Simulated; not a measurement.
**TiO under changes of volume**

One of the cells (16.666 Å³/atom); the others are scaled copies at fixed shape and fractional positions:

```
Ti O
1.0
     3.00939    0.00000    0.00000
     0.00000    3.00939    0.00000
     0.00000    0.00000    3.68042
Ti O
1 1
Cartesian
  0.0000 0.0000 0.0000
  0.0000 0.0000 1.8402
```

The cell was built by a generator and needn't be a form met in nature.

- Program: an electronic-structure code
- Functional: PBE
- Potentials or basis: built-in PAW
- Cutoff: 420 eV (not typed: the program's choice for these potentials)
- k mesh: 9 × 9 × 7
- Occupations: fermi-dirac, width 0.05 eV
- Spin: no spin polarisation

| volume (Å³/atom) | energy over the lowest point (meV/atom) | pressure (GPa) |
| --- | --- | --- |
| 15.666 | ? | ? |
| 15.999 | 11.47 | 5.6 |
| 16.332 | 2.90 | 2.7 |
| 16.666 | 0.00 | 0.1 |
| 16.999 | 2.21 | -2.2 |
| 17.332 | 9.02 | -4.3 |
| 17.666 | 19.99 | -6.2 |

Q: What does the run at 15.666 Å³/atom give?

A: Energy over the lowest point 26.32 meV/atom; pressure 8.8 GPa.

Worked out: A Birch-Murnaghan fit of order 3 (a polynomial in V^(-2/3)) to the other rows has its minimum at 16.68 Å³/atom with B0 = V·E''(V) = 122 GPa and B' = 4.3 at fixed shape and positions, which overstates the stiffness. It gives 26.35 meV/atom at 15.666 Å³/atom, against the run's 26.32, and -dE/dV = 8.8 GPa, against 8.8.

Energies are extrapolated to zero smearing.

Timing: 7 timed runs behind this (PBE single point; inputs of 2 atoms) took 1.2 to 1.7 s of wall time each (median 1.2 s), on one thread of Intel Xeon at 2.3 GHz. Launch command: `dft run input.yaml --threads 1 --pin off --max-ram 3584MiB --backend cpu --events-out ev --progress --plain --runs-dir out`. The hosts were shared, and the program was a development build.
